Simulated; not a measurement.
## Eigenvalues along a path: CdTe (wurtzite type)

```xyz
4
Lattice="4.6746 0.0000 0.0000 -2.3373 4.0484 0.0000 0.0000 0.0000 7.6658" Properties=species:S:1:pos:R:3 pbc="T T T"
Cd    0.0000    2.6989    0.0058
Cd    2.3373    1.3495    3.8387
Te    0.0000    2.6989    2.8766
Te    2.3373    1.3495    6.7095
```

The cell comes from a relaxation on PAW files under the same functional, begun from a prototype that needn't be the stable phase.

Level of theory: DFT with PBE, scalar-relativistic, in the program; a Γ-centred 9×9×5 k mesh, Fermi–Dirac smearing of 0.08 eV, no spin polarisation. LAPW: all electrons, basis error target 1 meV/atom.

Spin–orbit coupling is left out, which matters for the heavy atoms.

Path points, in fractions of the reciprocal vectors: Γ (0.000, 0.000, 0.000), M (0.500, 0.000, 0.000), K (0.333, 0.333, 0.000), A (0.000, 0.000, 0.500), L (0.500, 0.000, 0.500), H (0.333, 0.333, 0.500). Levels in eV from the valence-band top; bands 27 to 51, counted from the lowest band of the run. The gap is 0.62 eV, the pressure 0.01 GPa.

```
# k(1/Å) point b27 b28 b29 b30 b31 b32 b33 b34 b35 b36 b37 b38 b39 b40 b41 b42 b43 b44 b45 b46 b47 b48 b49 b50 b51
0.000 Γ -10.85 -10.51 -8.10 -8.09 -8.09 -8.05 -8.05 -7.90 -7.90 -7.87 -7.87 -7.58 -4.09 -0.70 -0.70 -0.06 0.00 0.00 0.62 1.60 4.59 4.59 4.80 5.70 5.70
0.111 - -10.83 -10.50 -8.09 -8.09 -8.08 -8.05 -8.05 -7.90 -7.90 -7.87 -7.87 -7.57 -4.07 -0.96 -0.77 -0.49 -0.09 -0.04 1.06 1.86 4.45 4.66 4.87 5.62 5.82
0.222 - -10.79 -10.48 -8.09 -8.08 -8.05 -8.04 -8.04 -7.90 -7.90 -7.88 -7.87 -7.54 -4.00 -1.50 -1.17 -0.93 -0.20 -0.14 1.63 2.34 4.25 4.84 4.98 5.58 6.18
0.333 - -10.73 -10.46 -8.07 -8.07 -8.02 -8.02 -7.99 -7.91 -7.90 -7.88 -7.87 -7.50 -3.93 -2.07 -1.82 -1.14 -0.39 -0.28 2.06 2.65 4.29 4.90 5.05 5.94 6.33
0.443 - -10.65 -10.43 -8.06 -8.06 -8.00 -8.00 -7.93 -7.91 -7.89 -7.87 -7.86 -7.46 -3.89 -2.58 -2.31 -1.34 -0.64 -0.44 2.33 2.68 4.43 4.85 5.18 6.36 6.61
0.554 - -10.58 -10.41 -8.05 -8.05 -7.99 -7.98 -7.93 -7.91 -7.89 -7.86 -7.77 -7.43 -3.94 -3.04 -2.50 -1.51 -0.91 -0.58 2.46 2.63 4.32 5.03 5.22 6.50 6.87
0.665 - -10.53 -10.41 -8.05 -8.04 -7.98 -7.97 -7.93 -7.91 -7.88 -7.86 -7.66 -7.43 -4.02 -3.39 -2.47 -1.62 -1.15 -0.67 2.49 2.59 4.19 5.22 5.28 6.29 7.16
0.776 M -10.51 -10.40 -8.05 -8.04 -7.97 -7.96 -7.94 -7.91 -7.88 -7.86 -7.60 -7.44 -4.05 -3.53 -2.43 -1.66 -1.26 -0.70 2.49 2.58 4.14 5.22 5.42 6.14 7.25
0.840 - -10.51 -10.40 -8.04 -8.04 -7.97 -7.96 -7.93 -7.91 -7.88 -7.86 -7.59 -7.44 -4.04 -3.53 -2.43 -1.71 -1.27 -0.75 2.58 2.65 4.11 5.20 5.42 6.20 7.23
0.904 - -10.50 -10.41 -8.05 -8.04 -7.98 -7.97 -7.93 -7.91 -7.88 -7.86 -7.58 -7.44 -4.02 -3.53 -2.42 -1.82 -1.30 -0.90 2.82 2.85 4.02 5.21 5.41 6.34 7.16
0.968 - -10.49 -10.41 -8.05 -8.03 -7.98 -7.97 -7.92 -7.91 -7.88 -7.86 -7.57 -7.43 -3.98 -3.54 -2.42 -1.94 -1.34 -1.10 3.11 3.16 3.89 5.30 5.40 6.49 7.05
1.032 - -10.48 -10.41 -8.05 -8.02 -7.98 -7.97 -7.92 -7.90 -7.89 -7.87 -7.54 -7.42 -3.92 -3.56 -2.48 -2.00 -1.41 -1.29 3.38 3.53 3.76 5.44 5.49 6.61 6.90
1.096 - -10.46 -10.41 -8.05 -8.01 -7.98 -7.97 -7.91 -7.90 -7.89 -7.87 -7.52 -7.42 -3.86 -3.59 -2.59 -1.96 -1.50 -1.44 3.56 3.69 3.83 5.59 5.75 6.63 6.72
1.160 - -10.45 -10.42 -8.05 -8.00 -7.99 -7.97 -7.91 -7.90 -7.90 -7.87 -7.49 -7.43 -3.79 -3.65 -2.67 -1.87 -1.61 -1.54 3.53 3.83 3.97 5.92 6.05 6.52 6.53
1.224 K -10.43 -10.43 -8.05 -8.00 -8.00 -7.97 -7.90 -7.90 -7.90 -7.87 -7.46 -7.46 -3.72 -3.72 -2.71 -1.74 -1.74 -1.58 3.50 3.94 3.94 6.32 6.32 6.37 6.37
1.352 - -10.47 -10.41 -8.05 -8.01 -7.98 -7.97 -7.91 -7.90 -7.89 -7.87 -7.54 -7.41 -3.85 -3.54 -2.57 -2.03 -1.46 -1.44 3.61 3.65 3.97 5.59 5.97 6.17 6.59
1.480 - -10.53 -10.41 -8.05 -8.03 -7.99 -7.98 -7.91 -7.90 -7.89 -7.87 -7.67 -7.40 -3.90 -3.25 -2.27 -2.24 -1.19 -1.10 3.25 3.77 3.91 4.92 5.68 5.99 6.65
1.608 - -10.61 -10.42 -8.06 -8.05 -8.00 -7.99 -7.91 -7.90 -7.89 -7.88 -7.81 -7.43 -3.88 -2.79 -2.35 -1.80 -0.85 -0.77 2.83 3.45 4.32 4.43 5.48 5.69 6.70
1.736 - -10.69 -10.44 -8.07 -8.07 -8.01 -8.01 -7.95 -7.91 -7.90 -7.89 -7.86 -7.48 -3.90 -2.17 -2.13 -1.36 -0.50 -0.48 2.36 3.05 4.16 4.72 5.31 5.50 6.53
1.864 - -10.77 -10.47 -8.08 -8.08 -8.04 -8.03 -8.03 -7.90 -7.90 -7.88 -7.87 -7.53 -3.98 -1.63 -1.43 -0.98 -0.25 -0.23 1.81 2.53 4.18 4.84 5.11 5.48 6.33
1.992 - -10.83 -10.50 -8.09 -8.09 -8.08 -8.05 -8.05 -7.90 -7.90 -7.87 -7.87 -7.57 -4.06 -1.03 -0.80 -0.58 -0.11 -0.05 1.16 1.93 4.41 4.68 4.89 5.60 5.86
2.120 Γ -10.85 -10.51 -8.10 -8.09 -8.09 -8.05 -8.05 -7.90 -7.90 -7.87 -7.87 -7.58 -4.09 -0.70 -0.70 -0.06 0.00 0.00 0.62 1.60 4.59 4.59 4.80 5.70 5.70
2.179 - -10.84 -10.51 -8.09 -8.09 -8.09 -8.05 -8.05 -7.90 -7.90 -7.87 -7.87 -7.59 -4.05 -0.70 -0.70 -0.26 -0.01 -0.01 0.80 1.61 4.60 4.60 4.76 5.68 5.68
2.237 - -10.83 -10.52 -8.09 -8.09 -8.08 -8.06 -8.06 -7.90 -7.90 -7.87 -7.87 -7.63 -3.94 -0.67 -0.67 -0.63 -0.04 -0.04 1.13 1.64 4.62 4.62 4.67 5.61 5.61
2.296 - -10.81 -10.54 -8.09 -8.09 -8.07 -8.06 -8.06 -7.89 -7.89 -7.87 -7.87 -7.68 -3.76 -1.03 -0.64 -0.64 -0.09 -0.09 1.44 1.69 4.59 4.67 4.67 5.51 5.51
2.354 - -10.78 -10.57 -8.09 -8.09 -8.06 -8.06 -8.05 -7.89 -7.89 -7.87 -7.87 -7.74 -3.53 -1.43 -0.59 -0.59 -0.15 -0.15 1.70 1.75 4.57 4.73 4.73 5.39 5.39
2.413 - -10.75 -10.60 -8.08 -8.08 -8.07 -8.07 -8.01 -7.89 -7.89 -7.88 -7.88 -7.81 -3.25 -1.83 -0.52 -0.52 -0.22 -0.22 1.82 1.87 4.65 4.81 4.81 5.27 5.27
2.471 - -10.71 -10.64 -8.08 -8.08 -8.07 -8.07 -7.97 -7.88 -7.88 -7.88 -7.88 -7.87 -2.93 -2.22 -0.45 -0.45 -0.30 -0.30 1.88 1.94 4.85 4.91 4.91 5.14 5.14
2.530 A -10.67 -10.67 -8.07 -8.07 -8.07 -8.07 -7.93 -7.93 -7.88 -7.88 -7.88 -7.88 -2.59 -2.59 -0.38 -0.38 -0.38 -0.38 1.93 1.93 5.02 5.02 5.02 5.02 5.16
2.641 - -10.66 -10.66 -8.07 -8.07 -8.07 -8.07 -7.92 -7.92 -7.88 -7.88 -7.87 -7.87 -2.61 -2.61 -0.57 -0.57 -0.43 -0.43 2.16 2.16 4.68 4.68 5.12 5.12 5.39
2.752 - -10.63 -10.63 -8.06 -8.06 -8.06 -8.06 -7.92 -7.92 -7.88 -7.88 -7.85 -7.85 -2.71 -2.71 -0.95 -0.95 -0.56 -0.56 2.57 2.57 4.36 4.36 5.41 5.41 5.52
2.863 - -10.59 -10.59 -8.05 -8.05 -8.05 -8.05 -7.92 -7.92 -7.88 -7.88 -7.80 -7.80 -2.95 -2.95 -1.24 -1.24 -0.75 -0.75 2.75 2.75 4.26 4.26 5.65 5.65 5.80
2.973 - -10.54 -10.54 -8.04 -8.04 -8.03 -8.03 -7.92 -7.92 -7.88 -7.88 -7.72 -7.72 -3.30 -3.30 -1.34 -1.34 -0.93 -0.93 2.63 2.63 4.21 4.21 6.06 6.06 6.19
3.084 - -10.49 -10.49 -8.03 -8.03 -8.02 -8.02 -7.91 -7.91 -7.87 -7.87 -7.63 -7.63 -3.66 -3.66 -1.34 -1.34 -1.09 -1.09 2.45 2.45 4.07 4.07 6.47 6.47 6.63
3.195 - -10.46 -10.46 -8.03 -8.03 -8.01 -8.01 -7.91 -7.91 -7.87 -7.87 -7.56 -7.56 -3.93 -3.93 -1.30 -1.30 -1.19 -1.19 2.30 2.30 3.93 3.93 6.60 6.60 6.97
3.306 L -10.45 -10.45 -8.02 -8.02 -8.01 -8.01 -7.91 -7.91 -7.87 -7.87 -7.53 -7.53 -4.03 -4.03 -1.28 -1.28 -1.23 -1.23 2.25 2.25 3.88 3.88 6.64 6.64 7.05
3.370 - -10.45 -10.45 -8.02 -8.02 -8.01 -8.01 -7.91 -7.91 -7.87 -7.87 -7.53 -7.53 -4.03 -4.03 -1.37 -1.37 -1.18 -1.18 2.30 2.30 3.92 3.92 6.45 6.45 7.19
3.434 - -10.45 -10.45 -8.02 -8.02 -8.01 -8.01 -7.91 -7.91 -7.87 -7.87 -7.52 -7.52 -4.01 -4.01 -1.54 -1.54 -1.14 -1.14 2.44 2.44 4.04 4.04 6.14 6.14 7.34
3.498 - -10.44 -10.44 -8.02 -8.02 -8.01 -8.01 -7.91 -7.91 -7.88 -7.88 -7.50 -7.50 -4.00 -4.00 -1.73 -1.73 -1.11 -1.11 2.59 2.59 4.26 4.26 5.85 5.85 7.34
3.562 - -10.44 -10.44 -8.02 -8.02 -8.01 -8.01 -7.91 -7.91 -7.88 -7.88 -7.49 -7.49 -3.98 -3.98 -1.92 -1.92 -1.08 -1.08 2.72 2.72 4.56 4.56 5.61 5.61 7.23
3.626 - -10.43 -10.43 -8.01 -8.01 -8.01 -8.01 -7.90 -7.90 -7.89 -7.89 -7.47 -7.47 -3.97 -3.97 -2.08 -2.08 -1.06 -1.06 2.80 2.80 4.87 4.87 5.47 5.47 7.11
3.690 - -10.43 -10.43 -8.01 -8.01 -8.01 -8.01 -7.90 -7.90 -7.89 -7.89 -7.46 -7.46 -3.97 -3.97 -2.18 -2.18 -1.05 -1.05 2.84 2.84 5.05 5.05 5.46 5.46 7.11
3.754 H -10.42 -10.42 -8.01 -8.01 -8.01 -8.01 -7.90 -7.90 -7.89 -7.89 -7.45 -7.45 -3.97 -3.97 -2.21 -2.21 -1.04 -1.04 2.85 2.85 5.08 5.08 5.50 5.50 7.23
3.882 - -10.43 -10.43 -8.01 -8.01 -8.01 -8.01 -7.90 -7.90 -7.89 -7.89 -7.48 -7.48 -3.94 -3.94 -2.09 -2.09 -1.07 -1.07 2.85 2.85 4.98 4.98 5.47 5.47 6.70
4.010 - -10.46 -10.46 -8.02 -8.02 -8.01 -8.01 -7.91 -7.91 -7.88 -7.88 -7.56 -7.56 -3.78 -3.78 -1.80 -1.80 -1.14 -1.14 2.90 2.90 4.69 4.69 5.56 5.56 6.27
4.138 - -10.50 -10.50 -8.03 -8.03 -8.02 -8.02 -7.92 -7.92 -7.88 -7.88 -7.66 -7.66 -3.47 -3.47 -1.43 -1.43 -1.21 -1.21 2.99 2.99 4.40 4.40 5.43 5.43 6.28
4.266 - -10.56 -10.56 -8.04 -8.04 -8.03 -8.03 -7.92 -7.92 -7.88 -7.88 -7.76 -7.76 -3.08 -3.08 -1.26 -1.26 -0.98 -0.98 2.99 2.99 4.20 4.20 5.35 5.35 6.17
4.394 - -10.62 -10.62 -8.06 -8.06 -8.05 -8.05 -7.92 -7.92 -7.88 -7.88 -7.83 -7.83 -2.77 -2.77 -1.04 -1.04 -0.66 -0.66 2.72 2.72 4.26 4.26 5.37 5.37 5.69
4.522 - -10.66 -10.66 -8.07 -8.07 -8.07 -8.07 -7.92 -7.92 -7.88 -7.88 -7.87 -7.87 -2.62 -2.62 -0.63 -0.63 -0.45 -0.45 2.22 2.22 4.62 4.62 5.16 5.16 5.43
4.650 A -10.67 -10.67 -8.07 -8.07 -8.07 -8.07 -7.93 -7.93 -7.88 -7.88 -7.88 -7.88 -2.59 -2.59 -0.38 -0.38 -0.38 -0.38 1.93 1.93 5.02 5.02 5.02 5.02 5.16
```

The run behind this (4 atoms in its input) took 1.7 min of wall time on one thread of Intel Xeon Platinum 8488C (Sapphire Rapids), with a peak memory of 0.61 GiB. Command: `dft run input.yaml --threads 1 --pin off --max-ram 3072MiB --backend cpu --events-out ev --progress --plain --runs-dir out`. The host was shared, and the program was a development build.
